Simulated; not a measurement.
Input

```yaml
crystal:
  lattice:
    - [0.0, 3.2839129814, 3.2839129814]
    - [3.2839129814, 0.0, 3.2839129814]
    - [3.2839129814, 3.2839129814, 0.0]
  atoms:
    - { symbol: La, position: [0.125, 0.125, 0.125] }
    - { symbol: La, position: [0.875, 0.875, 0.875] }
hamiltonian:
  xc: pbesol
  pseudopotentials:
    kind: paw
    paw:
      La: "pseudopotentials/La.paw"
basis:
  ecutwfc: 420
  fft_grid_basis: typed
kpoints:
  mp_grid: { grid: [14, 14, 14], shift: [0, 0, 0] }
magnetization:
  spin_polarized: false
scf:
  occupations: { method: fermi_dirac, width: 0.1 }
```

and its output:

```
Warning: the record states the generating functional pbe (its physics header spells it `PBE`), which answers neither for hamiltonian.xc's functional nor for the pbesol family's — results may be inconsistent (PPs are generated against a specific XC)
Engine: dft, aarch64-unknown-linux-gnu
Pseudopotentials: kind: paw
Pseudopotential: La, paw, valence charge 11, recommended cutoff 420 eV (normal) 
Functional definition: PBEsol
  exchange = pbesol_x
  correlation = pbesol_c
Crystal: 2 atoms, lattice volume = 70.828 Å³
Basis set: ecut = 420 eV, 1411 PW (Γ)
Bands: 15, of which v1, the nominal top of the filled ones, is band 11 counted from 1 (10 counted from 0)
Symmetry: 48 space group operations
Space group: Fd-3m (ITA 227), of the structure as read, at distance tolerance 4.1e-5 Å
k-points: 104 of 2744
Non-local potential: La, projectors of the file, l = 0: 3, l = 1: 2, l = 2: 2, l = 3: 3
PAW form: soft (Blöchl's): semilocal exchange-correlation on the pseudo side does not see the compensation charge
PAW frozen core: La, regenerated for the run's functional, and the local potential with it (the file was generated under x = pbe(κ = 0.804, μ = 0.2195149727645171), c = pbe(β = 0.06672455060314922))
PAW one-centre angular grid: La, 590 points (default); XC on 64 Gauss nodes
Initial density: superposition of atomic densities (neutral atoms: chi_scale 0, normalization atom), corrected by the library's trained network
Initial wavefunctions: pseudopotential atomic-orbital guess
Functional: x = pbesol(κ = 0.804, μ = 0.12345679012345678), c = pbesol(β = 0.046)
SCF iter   1: F=—  HF=-12320.713787 eV  |F-HF|=—  |Δ(HF+E_count)|=         —  Δρ=8.27e-3  dr2=4.39e-2  ethr=1.77e-3  ⟨swp⟩=5.1  Hψ=8150  notcnv=0
SCF iter   2: F=—  HF=-12320.704967 eV  |F-HF|=—  |Δ(HF+E_count)|=   8.82e-3  Δρ=4.48e-3  dr2=1.31e-2  ethr=1.99e-4  ⟨swp⟩=2.8  Hψ=3398  notcnv=0
SCF iter   3: F=—  HF=-12320.701950 eV  |F-HF|=—  |Δ(HF+E_count)|=   3.02e-3  Δρ=7.81e-4  dr2=6.45e-4  ethr=5.96e-5  ⟨swp⟩=3.3  Hψ=3159  notcnv=0
SCF iter   4: F=—  HF=-12320.701937 eV  |F-HF|=—  |Δ(HF+E_count)|=   1.29e-5  Δρ=1.75e-4  dr2=4.78e-5  ethr=2.93e-6  ⟨swp⟩=1.8  Hψ=1904  notcnv=0
SCF iter   5: F=—  HF=-12320.701933 eV  |F-HF|=—  |Δ(HF+E_count)|=   3.38e-6  Δρ=4.08e-5  dr2=1.55e-6  ethr=2.17e-7  ⟨swp⟩=2.1  Hψ=2218  notcnv=0
SCF iter   6: F=-12320.701933 eV  HF=-12320.701933 eV  |F-HF|=4.27e-9  |Δ(HF+E_count)|=   5.79e-8  Δρ=1.02e-5  dr2=6.51e-8  ethr=4.55e-10  ⟨swp⟩=1.5  Hψ=4743  notcnv=0
SCF 1 converged in 6 iterations: F = -12320.701933 eV  dr2 = 6.51e-8
SCF converged after 6 iterations
Free energy (F): -12320.701933 eV
Harris-Foulkes:  -12320.701933 eV  (|F-HF|=4.27e-9)
Internal energy: -12320.638536 eV  (E = F + TS)
E sigma→0 (E₀):  -12320.670235 eV
Entropy (-TS):   -0.063397 eV (-31.699 meV/atom)
Fermi energy:    11.032815 eV
--- Per-component energies (eV) ---
  E_band       = -92.535047
  E_kinetic    = 398.755817
  E_local      = -837.107190  (includes V_loc(G=0)·N_el)
  E_nonlocal   = 195.523320
  E_hartree    = 289.749289
  E_xc         = -279.936217
  E_vxc        = -299.138938  (∫ρ·V_xc dr)
  E_paw        = -10658.916512  (= ΣΔE_a)
  E_vpaw       = -130.061680  (= ΣTr[D̂ρ^β])
  E_aug_tail   = -0.000000  (compensation charges beyond the density's cutoff)
  E_ewald      = -1429.046063
  E_core_change = 0.339019  (= ΣΔE_core)
  E_smearing   = -0.063397  (= −TS)
  E_closure    = 0.000000  (closes the sum)
  Σ components = -12320.701933   (vs F -12320.701933, Δ=0.00e0)
```

Timing: the run behind this (2 atoms in its input) took 3.2 s of wall time on 2 threads of Arm Neoverse V1. The host was shared with other jobs. The program was a development build.
